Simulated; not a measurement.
Theory: DFT PBE, scalar-relativistic, plane waves, PAW. All cells share a 420 eV cutoff and Γ-centred k meshes spaced about 0.3 Å⁻¹ or finer (0.25 for metals, 2π included). No spin polarisation.

Relaxed forms of Y2CdO4:

Cell 1.

```
CELL_PARAMETERS angstrom
5.54533 0.00000 0.00000
0.00000 3.50356 0.00000
-1.41945 0.00000 5.72992
ATOMIC_POSITIONS crystal
Y 0.50000 0.00000 0.50000
Y 0.50000 0.50000 0.00000
Cd 0.00000 0.00000 0.00000
O 0.71118 0.00000 0.20106
O 0.29246 0.50000 0.27908
O 0.28882 0.00000 0.79895
O 0.70754 0.50000 0.72092
```

Cell 2.

```
CELL_PARAMETERS angstrom
3.67486 0.00000 0.00000
-1.83743 3.18253 0.00000
0.00000 0.00000 9.59272
ATOMIC_POSITIONS crystal
Y 0.66667 0.33333 0.37701
Y 0.33333 0.66667 0.02632
Cd 0.00000 0.00000 0.71203
O 0.33333 0.66667 0.78659
O 0.33333 0.66667 0.26477
O 0.00000 0.00000 0.47928
O 0.00000 0.00000 0.02200
```

Question: How do gap and energy differ between these forms?

Answer: Gaps on the mesh: 2.34 eV for cell 1, 1.95 eV for cell 2. Lowest in energy is cell 2; cell 1 lies 72 meV/atom higher. The widest gap doesn't belong to the lowest form. Counting O atoms around Cd and Y (those within 1.25 times the shortest such distance or 1.15 times the sum of covalent radii; a plus sign parts nearer from farther groups; a slash parts the counts of unlike sites): cell 1 (P2/m, 15.9 Å³/atom) has Y 6, Cd 2+4; cell 2 (P3m1, 16.0 Å³/atom) has Y 5/6, Cd 4.

Gaps are read on each cell's k mesh and can be smaller between its points; Kohn–Sham gaps at this level usually fall short of measured ones. With atoms moved at random, cell 1 and cell 2 came back. Some candidate types were left out of the draw beforehand, so a known form may be missing.

Wall time of the runs, where recorded: PBE cell relaxation (2 runs, 7 atoms), 4.5 to 6.3 min each on one thread; PBE phonon run, 42 min on 3 threads. They ran on Intel Xeon at 2.5 GHz (Skylake/Cascade Lake). Launch command of the longest: `dft run input.yaml --threads 3 --pin off --max-ram 7680MiB --backend cpu --events-out ev --progress --plain --runs-dir out`. This isn't a like-for-like benchmark. The hosts were shared, and the program was a development build.
